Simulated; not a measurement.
## zincblende-structured TbSb

Level of theory: DFT, PBE, scalar-relativistic, collinear spin; plane waves to 420 eV with PAW datasets, 10×10×10 k-mesh, Gaussian smearing of 0.05 eV; PAW files: the program's generated set soft_2.

```
Tb Sb
1.0
     0.00000    3.41907    3.41907
     3.41907    0.00000    3.41907
     3.41907    3.41907    0.00000
Tb Sb
1 1
Direct
  0.00000 0.00000 0.00000
  0.25000 0.25000 0.25000
```

The start was a prototype's sites filled with these elements. The Crystallography Open Database lists the compound in space group Fm-3m (rock salt), so this is a trial structure.

Magnetic state: ferromagnetic, site spin moments Tb 5.88 μB.

At this volume the pressure is 2.7 GPa, so the search was stopped short, and this level's equilibrium lies at a larger volume.

Path: Γ–X–U | K–Γ–L–W–X, with Γ = (0.000, 0.000, 0.000), X = (-0.500, -0.500, 0.000), U = (-0.375, -0.375, 0.250), K = (-0.375, 0.000, 0.375), L = (0.000, 0.000, 0.500), W = (-0.500, -0.250, 0.250) in reciprocal vectors of the calculation's cell.

Question: Is it a metal or an insulator, and if it has a gap, where are the band edges on this path?

Answer: An insulator with a gap of 0.30 eV on the path, the valence band topping at W and the conduction band bottoming at L; the smallest direct gap is 0.32 eV.

Levels between -4 and 4 eV from the Fermi level at the path's named points:
| point | spin | below E_F (eV) | above E_F (eV) |
| --- | --- | --- | --- |
| Γ | up | -3.25 -0.99 -0.99 -0.99 | 2.41 2.41 2.59 |
| Γ | down | -0.89 -0.89 -0.89 -0.28 | 0.26 0.26 0.26 0.65 0.65 0.65 2.79 3.10 3.10 |
| X | up | -3.33 -2.34 -0.28 -0.28 | 1.08 2.31 3.11 3.45 3.45 |
| X | down | -2.26 -0.27 -0.27 -0.20 | 0.20 0.20 0.20 0.60 0.79 0.79 1.36 2.84 3.94 |
| U and K | up | -3.31 -1.96 -1.03 -0.40 | 1.26 2.65 2.66 4.00 |
| U and K | down | -1.87 -0.94 -0.37 -0.16 | 0.17 0.20 0.22 0.61 0.67 0.76 1.61 3.20 3.31 |
| L | up | -3.28 -2.10 -0.73 -0.73 | 2.57 2.74 2.74 |
| L | down | -1.97 -0.63 -0.63 -0.21 | 0.15 0.25 0.25 0.65 0.65 0.65 3.03 3.43 3.43 |
| W | up | -3.31 -1.56 -1.54 -0.33 | 1.15 2.46 2.90 3.69 |
| W | down | -1.55 -1.36 -0.32 -0.15 | 0.17 0.20 0.21 0.61 0.69 0.73 1.49 3.03 3.65 |

Formal charges Tb³⁺, Sb³⁻ leave Tb³⁺ with an open 4f⁸ shell. A part-filled shell gives a gap only if something splits it: here exchange and the crystal field leave a filled sub-band, and the gap is 0.30 eV.

Semilocal functionals without a U place occupied f levels too high and empty ones too low, so gaps that touch them come out too small. For elements this heavy, spin–orbit coupling would shift levels and gaps; it isn't included here. The run wasn't fully tested for a lower electronic state. Site moments are of spin, integrated over atomic spheres. Spin–orbit coupling shifts the heavy anion's p levels by more than this gap and may close it. No antiparallel order was tried.

The state of the open shells isn't shown to be the lowest, and forces and pressures are less sure for it.

Cost: the run behind this (2 atoms in its input, 2 SCF iterations) took 1.8 min (wall time) on 2 threads of Arm Neoverse N1, with a peak memory of 0.62 GiB. Launch command: `dft run input.yaml --threads 2 --pin off --max-ram 2662MiB --backend cpu --events-out ev --progress --plain --runs-dir out`. The host was shared with other jobs. The program was a development build.
